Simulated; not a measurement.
**Structure relaxation of BaPb₂O₃**

Theory: DFT PBE, scalar-relativistic, plane waves, PAW. Cutoff 420 eV, Γ-centred k mesh, Gaussian smearing, no spin polarisation in the final step.

BaPb₂O₃ was placed on the sites of a reported CsAu3S2 cell (P-3m1, No. 164), with Ba in place of Cs, Pb in place of S, O in place of Au, at a guessed volume.

```
Ba Pb O
1.0
     5.86002    0.00000    0.00000
    -2.93001    5.07492    0.00000
     0.00000    0.00000    4.80764
Ba Pb O
1 2 3
Cartesian
  0.0000 0.0000 2.4038
  2.9300 1.6916 1.4086
  0.0000 3.3833 3.3990
  2.9300 0.0000 0.0000
  -1.4650 2.5375 0.0000
  1.4650 2.5375 0.0000
```

Cell and atoms relax at zero pressure; the relaxation can't lower the symmetry of the start. After a coarse first stage the cell is made exact in the group found at 0.06 Å.

The zero of energy is the elements' standard structures at the same level (O₂ as a molecule); no fitted shifts are applied.

(1) What does it relax into?

(2) What are its volume, energy, density and gap?

Answers

(1) It keeps P-3m1 (No. 164). Conventional cell: a = 6.308 Å, c = 4.120 Å. Around Ba lie 6 Pb at 3.75 Å, 12 O at 3.77 Å and 2 Ba at 4.12 Å (next Pb at 4.87 Å); Pb has 3 O at 2.17 Å; O is coordinated by 2 Pb at 2.17 Å.

Space group P-3m1 (No. 164). a = 6.308 Å, b = 6.308 Å, c = 4.120 Å, α = 90.00°, β = 90.00°, γ = 120.00°
```
atom site symmetry x y z
  Ba    1b      -3m.  0.0000  0.0000  0.5000
  Pb    2d       3m.  0.6667  0.3333  0.2846
   O    3e     .2/m.  0.5000  0.0000  0.0000
```

(2) The volume per atom is 23.66 Å³. The density is 7.01 g/cm³. The energy over the elements is -1.00 eV/atom and the gap on the 6×6×10 mesh is 0 eV (a metal).

The final run used a 6×6×10 mesh on its 6-atom cell and 0.10 eV smearing. For metals, differences of a few meV/atom aren't resolved. Spin–orbit coupling is left out. Symmetry constrained the relaxation, so the result can be a saddle point.

Closed-shell ions balance this formula, so the missing gap can be the error of a semilocal functional.

Cost: 3 runs of about 2.4 core-minutes in all, on Arm Neoverse V2 (shared hosts).